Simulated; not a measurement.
Cu5SnO2 under compression: one row to predict

The cell was found from a proposed guess, not taken from experiment.

Method: DFT PBE, scalar-relativistic, plane waves, PAW. The final run on the 8-atom cell used 420 eV, a Γ-centred 12×12×4 mesh, 0.10 eV smearing and no spin polarisation.

```cif
data_structure
_symmetry_space_group_name_H-M 'P-3m1'
_symmetry_Int_Tables_number 164
_cell_length_a 3.1188
_cell_length_b 3.1188
_cell_length_c 13.3872
_cell_angle_alpha 90.000
_cell_angle_beta 90.000
_cell_angle_gamma 120.000
_cell_volume 112.77
loop_
_atom_site_label
_atom_site_type_symbol
_atom_site_symmetry_multiplicity
_atom_site_Wyckoff_symbol
_atom_site_fract_x
_atom_site_fract_y
_atom_site_fract_z
_atom_site_occupancy
Cu1 Cu 2 d 0.66667 0.33333 0.75292 1
Cu2 Cu 2 d 0.66667 0.33333 0.37271 1
Cu3 Cu 1 b 0.00000 0.00000 0.50000 1
Sn1 Sn 1 a 0.00000 0.00000 0.00000 1
O1 O 2 d 0.66667 0.33333 0.91395 1
```

The cell was set to several volumes, with shape and atoms relaxed at each where symmetry leaves them free. Pressure is positive in compression, and energies count from the lowest row. No row has a gap on its mesh.

```csv
row,V (Å³/atom),P (GPa),ΔE (meV/atom)
1,12.404,13.73,66.8
2,12.827,9.66,35.9
3,13.250,?,?
4,13.673,2.83,3.7
5,14.096,0.02,0.0
6,14.519,-2.32,3.1
7,14.942,-4.26,11.9
```

**Question.** Find B = −V·ΔP/ΔV from rows 4 and 6 and from rows 1 and 2, and from the two its slope B′ and its value B0 at zero pressure.

**Answer.** Rows 4 and 6 give −(13.673 + 14.519)/2 × (-2.32 − (2.83))/(14.519 − 13.673) = 85.8 GPa at a mean pressure of 0.26 GPa. Rows 1 and 2 give −(12.404 + 12.827)/2 × (9.66 − (13.73))/(12.827 − 12.404) = 121.4 GPa at a mean pressure of 11.70 GPa. So B′ = (121.4 − 85.8)/(11.70 − (0.26)) = 3.11 and B0 = 85.8 − 3.11 × (0.26) = 85.0 GPa. A third-order Birch–Murnaghan fit to all the energies gives B0 = 85.0 GPa and B′ = 3.7.

**Question.** Estimate the pressure and energy of row 3.

**Answer.** From row 5, V0 = 14.096 × (1 + (0.02)/85.0) = 14.099 Å³/atom. Murnaghan's form P = (B0/B′)·[(V0/V)^B′ − 1] gives (85.0/3.11) × [(14.099/13.250)^3.11 − 1] = 5.82 GPa; the computed pressure is 6.02 GPa, so the estimate is off by -0.20 GPa. The work of compression from row 4, with the mean of the two pressures, gives ΔE = 3.7 + (5.82 + 2.83)/2 × (13.673 − 13.250)/160.2 × 1000 = 15.1 meV/atom (1 eV/Å³ = 160.2 GPa); the computed value is 15.3 meV/atom.

An odd number of electrons in the primitive cell allows no gap without spin; a larger cell or a magnetic state could open one. No Hubbard U is applied to the 3d shell of Cu. All volumes keep the k mesh of the relaxed cell. Symmetry constrained the relaxation, so the result can be a saddle point.

Wall-clock times with 8 atoms in the input, where recorded: PBE fixed-volume relaxation (6 runs), 2.7 to 3.3 min each; PBE cell relaxation (2 runs), 2.6 to 3.2 min each. They ran on one thread of Intel Xeon Platinum 8488C (Sapphire Rapids). Launch command: `dft run input.yaml --threads 1 --pin off --max-ram 2560MiB --backend cpu --events-out ev --progress --plain --runs-dir out`. The times give a sense of scale, and aren't a controlled comparison. The hosts were shared, and the program was a development build.
